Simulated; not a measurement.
Put Be₂CoS₄ in I4/mmm (No. 139): Be on 4d; Co on 2b; S on 4e and 4c. Recipe of this trial structure of Be₂CoS₄: species swapped into a database cell of Li2MnBr4, with Be on the Li sites, Co on the Mn sites and S on the Br sites.

Computed with DFT PBE, scalar-relativistic, plane waves, PAW. Cutoff 420 eV, Γ-centred mesh, Gaussian smearing, collinear spin.

Formation energies are uncorrected and refer to the elements' standard structures at the same level.

Q: Predict the relaxed structure.

A:

Space group I4/mmm (No. 139). a = 4.605 Å, b = 4.605 Å, c = 9.194 Å, α = 90.00°, β = 90.00°, γ = 90.00°
| atom | site | symmetry | x | y | z |
| --- | --- | --- | --- | --- | --- |
| Be | 4d | -4m2 | 0.0000 | 0.5000 | 0.2500 |
| Co | 2b | 4/mmm | 0.5000 | 0.5000 | 0.0000 |
| S | 4e | 4mm | 0.0000 | 0.0000 | 0.2576 |
| S | 4c | mmm. | 0.5000 | 0.0000 | 0.0000 |

Around Be lie 6 S at 2.30 Å; Co has 6 S at 2.23–2.30 Å; around S on a site of symmetry 4mm lie 1 Co at 2.23 Å and 4 Be at 2.30 Å; S on a site of symmetry mmm is surrounded by 2 Be at 2.30 Å and 2 Co at 2.30 Å. Another local minimum with the same sites may exist.

Q: Where does its energy lie, and is it a metal?

A: The energy over the elements is −0.25 eV/atom and the gap on the 10×10×10 mesh of the 7-atom cell is 0 eV (a metal). The net moment per atom is 0.22 μB. The moment by site is Co 0.9; S 0.1 (×2) μB.

The last run used collinear spin and Gaussian smearing of 0.10 eV. No Hubbard U is applied to the 3d shell of Co. The reference form of S is held partly by dispersion forces, which this level lacks. The magnetic state reached may not be the lowest. A structure relaxed within its symmetry needn't be a true minimum. Another cell of the same search, in P-3m1, lies 0.40 eV/atom lower, so this cell isn't the stable form at this level. Site moments count only spheres around the atoms; the net moment includes the space between them.

Time and hardware: 3 of the runs behind this (PBE cell relaxation; inputs of 7 atoms) took 21 to 55 s of wall time each, on one thread of Intel Xeon Platinum 8488C (Sapphire Rapids). Launch command: `dft run input.yaml --threads 1 --pin off --max-ram 2560MiB --backend cpu --events-out ev --progress --plain --runs-dir out`. The hosts were shared, and the program was a development build.
